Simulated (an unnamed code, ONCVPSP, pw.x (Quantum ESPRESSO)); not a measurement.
# H: does the ONCV potential hold in the solid?

ONCVPSP 4.0.1.1 (patched build) input, shortened (lines: element, Z, core and valence counts, functional; n l f; lmax; l rc ep ncon nbas qcut; lloc lpopt rc5 dvloc0; l nproj debl; icmod fcfact rcfact), PBE, scalar-relativistic:

```
  H 1.00    0    1        4      upf
    1    0    1.00
    0
    0    1.30    0.00    5    8    4.90
    4    5    1.15    2.00
    0    1    3.00
    0    0.00    0.00
```

Crystal test: diamond H in pw.x 7.5, no spin, 15³ k-points, Fermi–Dirac smearing 0.01 Ry, cutoffs 170/680 Ry. The reference is all-electron LAPW (unnamed code) with the same functional, mesh and smearing; V0 and B0 come from Birch–Murnaghan fits to the pressures at five volumes. Errors are pseudo minus all-electron; Δ is the rms difference of the E(V) curves that follow from these fits, minima aligned, over ±6 % about the mean V0. Mesh and smearing are coarse, so the numbers serve the comparison and aren't converged zero-temperature values; the lattice is a test structure that the element need not adopt.

All-electron: a0 = 3.013 Å (V0 = 3.42 Å³/atom), B0 = 91.2 GPa.

How far does the potential miss the all-electron equation of state?

mean pressure error (GPa): +20.01. The pressure does not cross zero within the volumes sampled, so no fit is given. The largest radius (1.30 bohr) exceeds half the bond length (1.23 bohr), so the spheres overlap, which is one possible source of error among others. This is a poor potential for the solid.

```json
{"V (Å³/atom)": "3.256", "P all-electron (GPa)": "4.83", "P pseudo (GPa)": "27.68"}
{"V (Å³/atom)": "3.341", "P all-electron (GPa)": "2.18", "P pseudo (GPa)": "23.48"}
{"V (Å³/atom)": "3.427", "P all-electron (GPa)": "-0.21", "P pseudo (GPa)": "19.68"}
{"V (Å³/atom)": "3.513", "P all-electron (GPa)": "-2.36", "P pseudo (GPa)": "16.24"}
{"V (Å³/atom)": "3.598", "P all-electron (GPa)": "-4.29", "P pseudo (GPa)": "13.13"}
```

At the middle volume, how do free energy and pressure move when the wave cutoff is lowered (ecutrho kept at four times it)?

```csv
cutoff (Ry),shift of F (meV/atom),shift of P (GPa)
76,+8.3,+0.08
102,+7.0,+0.46
136,+3.8,-0.19
```

Input at the middle volume:

```
&control
  calculation='scf', prefix='x', pseudo_dir='./', outdir='./tmp', tstress=.true., disk_io='none'
/
&system
  ibrav=0, nat=2, ntyp=1, ecutwfc=170, ecutrho=680, nbnd=8,
  occupations='smearing', smearing='fd', degauss=0.01
/
&electrons
  conv_thr=1e-09, mixing_beta=0.4, electron_maxstep=70
/
ATOMIC_SPECIES
H 1.0 H.UPF
CELL_PARAMETERS angstrom
  0.00000000 1.50766447 1.50766447
  1.50766447 0.00000000 1.50766447
  1.50766447 1.50766447 0.00000000
ATOMIC_POSITIONS crystal
H 0.0000 0.0000 0.0000
H 0.2500 0.2500 0.2500
K_POINTS automatic
15 15 15 0 0 0
```

```bash
pw.x < H.scf.in > H.scf.out
```

Lines of the output:

```
Message from routine setup:
     using ibrav=0 with symmetry is DISCOURAGED, use correct ibrav instead
     lattice parameter (alat)  =       4.0292  a.u.
     unit-cell volume          =      46.2531 (a.u.)^3
     number of electrons       =         2.00
     number of Kohn-Sham states=            8
     kinetic-energy cutoff     =     170.0000  Ry
     charge density cutoff     =     680.0000  Ry
     scf convergence threshold =      1.0E-09
     Exchange-correlation= PBE
     number of k points=   120  Fermi-Dirac smearing, width (Ry)=  0.0100
     iteration #  1     ecut=   170.00 Ry     beta= 0.40
     total energy              =      -2.17942114 Ry
     estimated scf accuracy    <       0.00575702 Ry
     iteration #  2     ecut=   170.00 Ry     beta= 0.40
     total energy              =      -2.17972887 Ry
     estimated scf accuracy    <       0.00207121 Ry
     iteration #  3     ecut=   170.00 Ry     beta= 0.40
     total energy              =      -2.17974824 Ry
     estimated scf accuracy    <       0.00000125 Ry
     iteration #  4     ecut=   170.00 Ry     beta= 0.40
     total energy              =      -2.17975641 Ry
     estimated scf accuracy    <       0.00001024 Ry
     iteration #  5     ecut=   170.00 Ry     beta= 0.40
     the Fermi energy is     3.0388 ev
!    total energy              =      -2.17975715 Ry
     estimated scf accuracy    <          1.8E-10 Ry
     smearing contrib. (-TS)   =      -0.00028774 Ry
     The total energy is F=E-TS. E is the sum of the following terms:
     one-electron contribution =       0.93151826 Ry
     hartree contribution      =       0.12797212 Ry
     xc contribution           =      -1.34824018 Ry
     ewald contribution        =      -1.89071962 Ry
     convergence has been achieved in   5 iterations
          total   stress  (Ry/bohr**3)                   (kbar)     P=      196.81
     Message from routine punch:
     Nothing written, as per user request (disk_io='none')
```

The run at the middle volume (120 k-points, 5 iterations) took about 15 s on one core of a shared host (Intel(R) Xeon(R) Platinum 8488C, 96 threads, 372 GiB, load 62).
